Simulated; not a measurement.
An ordered 4-atom cell of B2AsN on the zincblende lattice (R3m), relaxed with r2SCAN, was run in a PAW code under altered settings. All numbers are computed, without spin polarisation but where a row says otherwise.

```xyz
4
Lattice="1.5100 0.8718 4.9512 -1.5100 0.8718 4.9512 0.0000 -1.7436 4.9512" Properties=species:S:1:pos:R:3 pbc="T T T"
N     0.0000    0.0000    0.0599
As    0.0000    0.0000    7.4175
B     0.0000    0.0000    9.4642
B     0.0000    0.0000    1.6256
```

The base run's other keys:
```yaml
kpoints:
  mp_grid: { grid: [4, 4, 4] }
hamiltonian:
  xc: hse06
scf:
  occupations: { method: fermi_dirac, width: 0.02 }
  n_extra_bands: 5
```

It takes 26 iterations with 761 plane waves at 420 eV and 13 k points, and leaves a mean stress of -1.76 GPa. The gap over this mesh is 0.586 eV. It ran on 4 threads of Arm Neoverse N1, on a shared host.

Outcomes, with energy and stress as changes against the base:
```
                                 setting    outcome  ΔF (meV/atom)  Δ mean stress (GPa)  gap on the mesh (eV)  iterations  wall time
  PBE hybrid, exx coeff 0.35, unscreened  converged              –                 -1.9                 1.911          32       18 s
PBE hybrid, exx coeff 0.4, omega 0.5 1/Å  converged              –                 -0.8                 0.317          23       17 s
         kpoints.mp_grid.grid: [5, 5, 5]  converged            -30                 -0.4                 0.769          21       27 s
```
A dash marks a value that wasn't obtained or can't be compared. Stress is positive in compression. The base took 16 s.

- PBE hybrid, exx coeff 0.35, unscreened. That is 35 % exact exchange, at all ranges, against HSE06's 25 % screened at 0.208 1/Å. The mean stress moves by -1.9 GPa and the gap on the mesh by +1.325 eV (to 1.911). Totals of different functionals aren't comparable.
- PBE hybrid, exx coeff 0.4, omega 0.5 1/Å. That is 40 % exact exchange, screened with ω = 0.5 1/Å, against HSE06's 25 % screened at 0.208 1/Å. The mean stress moves by -0.8 GPa and the gap on the mesh by -0.269 eV (to 0.317). Totals of different functionals aren't comparable.
- kpoints.mp_grid.grid: [5, 5, 5]. The free energy moves by -30 meV an atom, the mean stress by -0.4 GPa and the gap on the mesh by +0.183 eV (to 0.769). The gap changes mostly because other points are sampled; a mesh that misses a band edge overestimates it. The difference shows how far the base mesh is converged.

The runs are scalar-relativistic, without spin-orbit coupling.

The stress of a hybrid is loosely converged in these runs.

The meshes of the hybrids are coarse, so their gaps aren't converged to the digits shown.
